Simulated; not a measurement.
**TaNO — Ta-181 nuclear quadrupole resonance**

Cell: an entry of the Crystallography Open Database (COD), its atoms then relaxed with PBE in this cell.

```cif
data_TaNO
_symmetry_space_group_name_H-M 'C2/m'
_symmetry_Int_Tables_number 12
_cell_length_a 12.9862
_cell_length_b 3.8909
_cell_length_c 6.7254
_cell_angle_alpha 90.000
_cell_angle_beta 107.413
_cell_angle_gamma 90.000
loop_
_atom_site_label
_atom_site_type_symbol
_atom_site_symmetry_multiplicity
_atom_site_Wyckoff_symbol
_atom_site_fract_x
_atom_site_fract_y
_atom_site_fract_z
Ta1 Ta 4 i 0.6028 0.0000 0.2076
Ta3 Ta 4 i 0.3103 0.0000 0.1948
N5 N 4 i 0.7595 0.0000 0.1482
N7 N 4 i 0.4455 0.0000 0.1367
O9 O 4 i 0.1338 0.0000 0.2110
O11 O 4 i 0.3597 0.0000 0.4933
```

One atom of each set is listed; the run and its k-mesh use a cell of 12 atoms with edges of 6.78, 6.78, 6.73 Å.

The numbers come from a DFT calculation (PBE, plane waves and PAW, with spin–orbit coupling, 420 eV cutoff, Γ-centred 8×8×5 k-points, Fermi–Dirac smearing 0.02 eV).

Ta-181: I = 7/2, Q = 3170 mb (year-2017 value). Static lattice, zero field.

Problem. Predict the zero-field Ta-181 lines of each site.

Solution. For I = 7/2 and η = 0 the lines are |C_Q|/14 times 1, 2 and 3; η shifts the lowest up most.

| site | atoms | V_zz (10²¹ V/m²) | C_Q (MHz) | η | line frequencies (MHz) |
| --- | --- | --- | --- | --- | --- |
| Ta1 | 2 | -6.07 | -465 | 0.28 | 41.4, 64.2, 99.0 |
| Ta3 | 2 | 13.61 | 1043 | 0.12 | 78.4, 147.8, 223.1 |

With these PAW files V_zz is typically within 2 to 3 % of all-electron values, but misses above 10 % occur on Ta.

Hardware: 4 threads of Intel Xeon 6975P-C (Granite Rapids) (x86_64; 16 cores open to the job, memory cap 8.0 GiB, no GPU), a shared host with a load of 0.5 a core. Wall time 95 s, CPU time 6 min, peak memory 3.1 GiB.
